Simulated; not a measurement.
## EuGe₂ (AlB2-type structure)

Computed with an electronic-structure code (plane waves, PAW, 420 eV cutoff): PBE, scalar-relativistic, collinear spin, 10×10×8 k-mesh, Gaussian smearing of 0.05 eV; PAW files: the program's generated set soft_2.

```
Eu Ge
1.0
     4.41491    0.00000    0.00000
    -2.20745    3.82342    0.00000
     0.00000    0.00000    4.21705
Eu Ge
1 2
Direct
  0.00000 0.00000 0.00000
  0.33333 0.66667 0.50000
  0.66667 0.33333 0.50000
```

The cell came from substitution into a structure type; no database entry of this phase was matched, which doesn't show that none exists.

Magnetic state: ferromagnetic, site spin moments Eu 6.73 μB.

The cell above was scaled in volume, and shape and atoms were relaxed at each volume within its symmetry. Energies are counted from the cell above.

| V (Å³/atom) | ΔE (meV/atom) | P from the stress (GPa) |
| --- | --- | --- |
| 22.423 | 11.03 | 2.87 |
| 22.779 | 5.63 | 2.01 |
| 23.253 | 1.33 | 0.96 |
| 23.728 | 0.00 | 0.02 |
| 24.203 | 1.26 | -0.80 |
| 24.677 | 4.77 | -1.53 |
| 25.389 | 13.73 | -2.47 |
| 26.101 | 26.59 | -3.31 |

Problem. Do the energies and the pressures agree? Compare −ΔE/ΔV between neighbouring points (1 meV/Å³ = 0.1602 GPa) with the mean of their pressures.

Solution. 
```json
{"interval (Å³/atom)": "22.42 to 22.78", "−ΔE/ΔV (GPa)": "2.4", "mean P (GPa)": "2.4"}
{"interval (Å³/atom)": "22.78 to 23.25", "−ΔE/ΔV (GPa)": "1.5", "mean P (GPa)": "1.5"}
{"interval (Å³/atom)": "23.25 to 23.73", "−ΔE/ΔV (GPa)": "0.4", "mean P (GPa)": "0.5"}
{"interval (Å³/atom)": "23.73 to 24.20", "−ΔE/ΔV (GPa)": "-0.4", "mean P (GPa)": "-0.4"}
{"interval (Å³/atom)": "24.20 to 24.68", "−ΔE/ΔV (GPa)": "-1.2", "mean P (GPa)": "-1.2"}
{"interval (Å³/atom)": "24.68 to 25.39", "−ΔE/ΔV (GPa)": "-2.0", "mean P (GPa)": "-2.0"}
{"interval (Å³/atom)": "25.39 to 26.10", "−ΔE/ΔV (GPa)": "-2.9", "mean P (GPa)": "-2.9"}
```
They differ by 0.04 GPa at most.

Problem. What do the two routes give for V0, B0 and B0′?

Solution. A third-order Birch–Murnaghan fit of the energies: V0 = 23.73 Å³/atom, B0 = 44 GPa, B0′ = 5.1. A polynomial of P in ln V, with B = −dP/d ln V at P = 0: V0 = 23.74 Å³/atom, B0 = 43 GPa, B0′ = 5.1.

B0·V0 = 43.7 GPa × 23.73 Å³ = 6.47 eV/atom sets the scale: near the minimum ΔE ≈ ½ B0 V0 x², with x = V/V0 − 1, and a pressure of 0.4 GPa squeezes the volume by about 1 %. At the ends of the curve: x = −5.5 % predicts 9.8 meV/atom and the run gives 11.0; x = +10.0 % predicts 32.3 meV/atom and the run gives 26.6. The lopsidedness is anharmonic: atoms resist being pushed together more than being pulled apart.

Without a U the 4f levels of Eu lie too near the Fermi level, so their share of the states there, and what hangs on it, is overstated. Scalar-relativistic only: spin–orbit splittings of the heavy atoms' levels are missing. The run wasn't fully tested for a lower electronic state. Site moments are of spin, integrated over atomic spheres. The moments were started parallel, and the real magnetic order may be another. The run is a metal.

Timing: 8 of the runs behind this (inputs of 3 atoms) needed 36 to 49 s of wall time each (median 43 s), on 2 threads of Arm Neoverse V2. Launch command: `dft run input.yaml --threads 2 --pin off --max-ram 2662MiB --backend cpu --events-out ev --progress --plain --runs-dir out`. The hosts were shared, so the times are rough. The program was a development build.
